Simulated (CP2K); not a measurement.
An input for CP2K 2026.2 (TmGa3Hg3As2N4):

tmga3hg3as2n4_scf.inp

```
&GLOBAL
  PROJECT tmga3hg3as2n4_scf
  RUN_TYPE ENERGY_FORCE
  PRINT_LEVEL LOW
&END GLOBAL
&FORCE_EVAL
  METHOD QS
  STRESS_TENSOR ANALYTICAL
  &DFT
    BASIS_SET_FILE_NAME BASIS_MOLOPT_UCL
    BASIS_SET_FILE_NAME BASIS_MOLOPT
    POTENTIAL_FILE_NAME GTH_POTENTIALS
    UKS T
    MULTIPLICITY 3
    &MGRID
      CUTOFF 900
      REL_CUTOFF 60
      NGRIDS 5
    &END MGRID
    &QS
      METHOD GPW
      EPS_DEFAULT 1.0E-10
    &END QS
    &KPOINTS
      SCHEME MONKHORST-PACK 6 3 2
      GAMMA_CENTERED T
      SYMMETRY T
      SYMMETRY_BACKEND SPGLIB
    &END KPOINTS
    &SCF
      SCF_GUESS ATOMIC
      EPS_SCF 1.0E-6
      MAX_SCF 150
      ADDED_MOS 37 39
      CHOLESKY OFF
      EPS_EIGVAL 1.0E-7
      &DIAGONALIZATION ON
        ALGORITHM STANDARD
      &END DIAGONALIZATION
      &MIXING ON
        METHOD PULAY_MIXING
        ALPHA 0.4
        BETA 1.5
        NBUFFER 6
      &END MIXING
      &SMEAR ON
        METHOD FERMI_DIRAC
        ELECTRONIC_TEMPERATURE [K] 580.226
      &END SMEAR
    &END SCF
    &XC
      &XC_FUNCTIONAL
        &LDA_X
        &END LDA_X
        &LDA_C_PW
        &END LDA_C_PW
      &END XC_FUNCTIONAL
    &END XC
    &PRINT
      &KPOINTS ON
      &END KPOINTS
      &MULLIKEN ON
      &END MULLIKEN
      &MO ON
        ENERGIES T
        OCCUPATION_NUMBERS T
        &EACH
          QS_SCF 0
        &END EACH
        ADD_LAST NUMERIC
      &END MO
      &LOWDIN ON
      &END LOWDIN
      &HIRSHFELD ON
        SHAPE_FUNCTION DENSITY
      &END HIRSHFELD
    &END PRINT
  &END DFT
  &SUBSYS
    &CELL
      A 3.3630735449 0.0000000000 0.0000000000
      B -0.0265201250 8.2409654134 0.0000000000
      C -0.3138903666 -2.6871755300 9.6085835177
      PERIODIC XYZ
    &END CELL
    &COORD
      SCALED
      Tm  0.2956900000 0.8245900000 0.6887100000
      Ga  0.2826500000 0.2108800000 0.5578000000
      Ga  0.7733800000 0.8554100000 0.4503300000
      Ga  0.7778900000 0.4578200000 0.4945400000
      Hg  0.6109800000 0.7530600000 0.1913500000
      Hg  0.2778700000 0.2545500000 0.1902100000
      Hg  0.8092000000 0.4053800000 0.8659800000
      As  0.2966900000 0.1545400000 0.9294000000
      As  0.3238700000 0.6884200000 0.9374000000
      N   0.7901900000 0.3180200000 0.6283800000
      N   0.7846200000 0.6966400000 0.5745700000
      N   0.2782100000 0.9729700000 0.5295300000
      N   0.2691300000 0.3512800000 0.4060700000
    &END COORD
    &KIND Tm
      BASIS_SET DZVP-MOLOPT-SR-GTH-q23
      POTENTIAL GTH-PBE-q23
      MAGNETIZATION 2.0
    &END KIND
    &KIND Ga
      BASIS_SET DZVP-MOLOPT-SR-GTH-q13
      POTENTIAL GTH-PBE-q13
    &END KIND
    &KIND Hg
      BASIS_SET DZVP-MOLOPT-SR-GTH-q12
      POTENTIAL GTH-PBE-q12
    &END KIND
    &KIND As
      BASIS_SET DZVP-MOLOPT-SR-GTH-q5
      POTENTIAL GTH-PBE-q5
    &END KIND
    &KIND N
      BASIS_SET DZVP-MOLOPT-SR-GTH-q5
      POTENTIAL GTH-PBE-q5
    &END KIND
    &PRINT
      &ATOMIC_COORDINATES ON
      &END ATOMIC_COORDINATES
      &CELL ON
      &END CELL
      &SYMMETRY ON
      &END SYMMETRY
    &END PRINT
  &END SUBSYS
  &PRINT
    &FORCES ON
    &END FORCES
    &STRESS_TENSOR ON
    &END STRESS_TENSOR
  &END PRINT
&END FORCE_EVAL
```

Potentials or basis: GTH_POTENTIALS Tm GTH-PBE-q23, Ga GTH-PBE-q13, Hg GTH-PBE-q12, As GTH-PBE-q5, N GTH-PBE-q5; DZVP-MOLOPT-SR-GTH basis.

The run is started by

```sh
$ OMP_NUM_THREADS=1 mpirun -n 8 cp2k.psmp -i tmga3hg3as2n4_scf.inp -o tmga3hg3as2n4_scf.out
```

Q: Does this run start?

A: The run stopped without a result. It printed:

tmga3hg3as2n4_scf.out:

```text

 CP2K| version string:                                       CP2K version 2026.2
 CP2K| Input file name                                     tmga3hg3as2n4_scf.inp

 GLOBAL| Force Environment number                                              1
 GLOBAL| Basis set file name                                    BASIS_MOLOPT_UCL
 GLOBAL| Potential file name                                      GTH_POTENTIALS
 GLOBAL| MM Potential file name                                     MM_POTENTIAL
 GLOBAL| Coordinate file name                                      __STD_INPUT__
 GLOBAL| Method name                                                        CP2K
[... 36 lines left out ...]
 *******************************************************************************
 *   ___                                                                       *
 *  /   \                                                                      *
 * [ABORT]                                                                     *
 *  \___/        Magnetization value cannot be imposed for this atom type      *
 *    |                                                                        *
 *  O/|                                                                        *
 * /| |                                                                        *
 * / \                                                    qs_kind_types.F:3524 *
 *******************************************************************************

 ===== Routine Calling Stack =====

            1 CP2K
```

A run of the LDA single point behind this (13 atoms in its input) lasted 0.91 s of wall time on 8 MPI ranks of Arm Neoverse V1. The host was shared, so the time is rough.
